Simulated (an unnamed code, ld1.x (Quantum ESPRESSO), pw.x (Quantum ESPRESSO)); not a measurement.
Equation-of-state test of one RRKJ potential (calcium)

ld1.x (Quantum ESPRESSO) 7.5 input, shortened:

```
&input
   title='Ca', zed=20., rel=1, dft='PBE', iswitch=3,
   config='[Ar] 3d0 4s1 4p0'
 /
 &inputp
   pseudotype=2, tm=.false., lloc=0,
   nlcc=.true., new_core_ps=.true.
 /
3
4P  2  1   0.00   0.00  3.25  3.25  0.0
3D  3  2   0.00   0.00  2.70  2.70  0.0
4S  1  0   1.00   0.00  3.10  3.10  0.0
 &test
   configts(1)='3d0 4s1 4p0'
 /
```

Atomic tests: cutoffs needed: 6 Ry and 10 Ry (the cutoffs (Ry, on a coarse ladder) from which the occupation-weighted sum of valence levels, in a spherical-Bessel basis at the reference potential, stays within 10 and 1 mRy of its value at 400 Ry) The cutoffs count occupied waves only; the empty 3d level needs 18 Ry at the loose tolerance.; ghost test: no extra level below or beside the all-electron valence levels (p, d, s, f tested) (spherical-Bessel basis up to 400 Ry, 20 bohr box); largest excitation error: -58 meV (all-electron minus pseudo) for 3d1 4s0 4p0, out of 7 test configurations.

Crystal test: fcc Ca in pw.x 7.5, no spin, 10³ k-points, Fermi–Dirac smearing 0.01 Ry, cutoffs 50/200 Ry. The reference is all-electron LAPW (unnamed code) with the same functional, mesh and smearing; V0 and B0 come from Birch–Murnaghan fits to the pressures at five volumes. Errors are pseudo minus all-electron; Δ is the rms difference of the E(V) curves that follow from these fits, minima aligned, over ±6 % about the mean V0. Mesh and smearing are coarse, so the numbers serve the comparison and aren't converged zero-temperature values; the lattice is a test structure that the element need not adopt.

All-electron: a0 = 5.529 Å (V0 = 42.26 Å³/atom), B0 = 17.4 GPa.

Question: How far does the potential miss the all-electron equation of state?

Answer: mean pressure error (GPa): +0.25; a0 (Å): 5.553; a0 error (%): +0.44; B0 error (%): +2.6; Δ (meV/atom): 2.2.

```json
{"V (Å³/atom)": "40.158", "P all-electron (GPa)": "0.97", "P pseudo (GPa)": "1.28"}
{"V (Å³/atom)": "41.215", "P all-electron (GPa)": "0.45", "P pseudo (GPa)": "0.73"}
{"V (Å³/atom)": "42.272", "P all-electron (GPa)": "-0.01", "P pseudo (GPa)": "0.24"}
{"V (Å³/atom)": "43.329", "P all-electron (GPa)": "-0.42", "P pseudo (GPa)": "-0.21"}
{"V (Å³/atom)": "44.386", "P all-electron (GPa)": "-0.79", "P pseudo (GPa)": "-0.60"}
```

Question: At the middle volume, how do free energy and pressure move when the wave cutoff is lowered (ecutrho kept at four times it)?

Answer:

```csv
cutoff (Ry),shift of F (meV/atom),shift of P (GPa)
22,+2.3,-0.09
30,+0.3,-0.01
40,+0.0,+0.00
```

The run at the middle volume (47 k-points, 7 iterations) took about 8.6 s on one core of a shared host (Neoverse-V1, 32 threads, 247 GiB, load 32).
